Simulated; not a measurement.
Molecular dynamics on a 2×3×1 supercell (24 atoms) of GaN (NiAs type), relaxed with r2SCAN. Forces come from PBEsol: a Nosé-Hoover thermostat at fixed volume, 300 K, steps of 1 fs. Computed, non-magnetic; the trajectory is short and the cell small, so nothing here is a converged average. The structure comes from a prototype and may be hypothetical.

```yaml
crystal:
  lattice:
    - [5.9344070756, -1.0e-10, 0.0]
    - [-4.4508053066, 7.7090209258, 0.0]
    - [0.0, 0.0, 5.0329255193]
  atoms:
    - { symbol: Ga, position: [0.0, 0.0, 0.0] }
    - { symbol: Ga, position: [0.0, 0.0, 0.5] }
    - { symbol: "N", position: [0.1666666667, 0.2222222222, 0.25] }
    - { symbol: "N", position: [0.3333333333, 0.1111111111, 0.75] }
    - { symbol: Ga, position: [0.0, 0.3333333333, 0.0] }
    - { symbol: Ga, position: [0.0, 0.3333333333, 0.5] }
    - { symbol: "N", position: [0.1666666667, 0.5555555556, 0.25] }
    - { symbol: "N", position: [0.3333333333, 0.4444444444, 0.75] }
    - { symbol: Ga, position: [0.0, 0.6666666667, 0.0] }
    - { symbol: Ga, position: [0.0, 0.6666666667, 0.5] }
    - { symbol: "N", position: [0.1666666667, 0.8888888889, 0.25] }
    - { symbol: "N", position: [0.3333333333, 0.7777777778, 0.75] }
    - { symbol: Ga, position: [0.5, 0.0, 0.0] }
    - { symbol: Ga, position: [0.5, 0.0, 0.5] }
    - { symbol: "N", position: [0.6666666667, 0.2222222222, 0.25] }
    - { symbol: "N", position: [0.8333333333, 0.1111111111, 0.75] }
    - { symbol: Ga, position: [0.5, 0.3333333333, 0.0] }
    - { symbol: Ga, position: [0.5, 0.3333333333, 0.5] }
    - { symbol: "N", position: [0.6666666667, 0.5555555556, 0.25] }
    - { symbol: "N", position: [0.8333333333, 0.4444444444, 0.75] }
    - { symbol: Ga, position: [0.5, 0.6666666667, 0.0] }
    - { symbol: Ga, position: [0.5, 0.6666666667, 0.5] }
    - { symbol: "N", position: [0.6666666667, 0.8888888889, 0.25] }
    - { symbol: "N", position: [0.8333333333, 0.7777777778, 0.75] }
kpoints:
  mp_grid: { grid: [4, 2, 4] }
hamiltonian:
  xc: pbesol
scf:
  occupations: { method: fermi_dirac, width: 0.026 }
md:
  ensemble: nvt_nose_hoover
  temperature: 300
  timestep: 1.0
  n_steps: 20
  initial_velocities: maxwell_boltzmann
  seed: 7519
```

Run as `dft run input.yaml --threads 4 --pin off --max-ram 3686MiB --backend cpu --events-out ev --progress --plain --runs-dir out`.

Q: What wall time did it need on 4 threads of Arm Neoverse N1, with other jobs on the host, and what peak of host memory did it reach?

A: About 6.2 min, with a peak of 1.5 GiB.

```tsv
step	t (fs)	T (K)	free energy F from step 0 (meV/atom)	kinetic energy (meV/atom)	largest force (eV/Å)
0	0	300	0.0	37.2	0.00
1	1	298	0.2	37.0	0.14
2	2	294	0.8	36.4	0.28
3	3	286	1.8	35.4	0.42
4	4	275	3.1	34.1	0.55
5	5	262	4.7	32.5	0.68
6	6	248	6.5	30.7	0.80
7	7	232	8.5	28.7	0.91
8	8	214	10.6	26.6	1.01
9	9	197	12.8	24.4	1.10
10	10	180	14.9	22.3	1.18
11	11	164	16.9	20.3	1.24
12	12	149	18.8	18.5	1.29
13	13	136	20.4	16.9	1.32
14	14	125	21.8	15.5	1.34
15	15	117	22.8	14.5	1.34
16	16	111	23.6	13.7	1.32
17	17	107	24.0	13.3	1.29
18	18	107	24.1	13.2	1.28
19	19	108	23.9	13.4	1.27
20	20	112	23.5	13.9	1.24
```

The temperature starts at 300 K, is lowest at step 18 (107 K, 18 fs) and ends at 112 K. The thermostat hasn't had time to restore it. The atoms start on their lattice sites with kinetic energy alone, so much of it first passes into potential energy. By the last step the atoms have moved 0.07 Å in the root mean square, the drift of the whole cell taken out, 0.13 Å at most.

Positions (Å) and forces (eV/Å) at step 20:
```
Ga  -0.004   0.017   0.007    -0.036   0.016  -0.462
Ga   0.035   0.003   2.498    -0.592   0.074   0.403
N   -0.008   1.772   1.252    -0.136  -1.031   0.371
N    1.462   0.844   3.758     0.212  -0.112  -0.597
Ga  -1.493   2.520  -0.022    -0.098   0.401  -0.095
Ga  -1.492   2.597   2.491     0.170  -0.068   0.115
N   -1.409   4.259   1.247    -0.932   0.568   0.278
N   -0.020   3.359   3.858     0.385   0.721  -0.634
Ga  -2.994   5.178   0.000     0.179  -0.646  -0.300
Ga  -2.938   5.174   2.509    -0.174  -0.717  -0.074
N   -3.021   6.853   1.158     0.476   0.073   0.359
N   -1.528   6.020   3.703     0.247  -0.156   0.519
Ga   3.026  -0.020  -0.006    -0.393   0.086  -0.380
Ga   2.916  -0.026   2.496     0.400   0.319   0.243
N    2.906   1.691   1.130     0.500   0.106   0.908
N    4.470   0.788   3.755    -0.250   0.442   0.040
Ga   1.443   2.556  -0.024     0.292   0.250   0.521
Ga   1.474   2.570   2.541     0.026   0.279  -0.406
N    1.474   4.314   1.309     0.607  -0.508  -0.270
N    3.040   3.443   3.782    -0.728  -0.306  -0.405
Ga   0.018   5.158   0.099    -0.099  -0.584  -0.988
Ga   0.029   5.138   2.553    -0.371  -0.271   0.788
N   -0.018   6.837   1.321    -0.007   0.311  -0.863
N    1.457   5.923   3.700     0.321   0.753   0.929
```
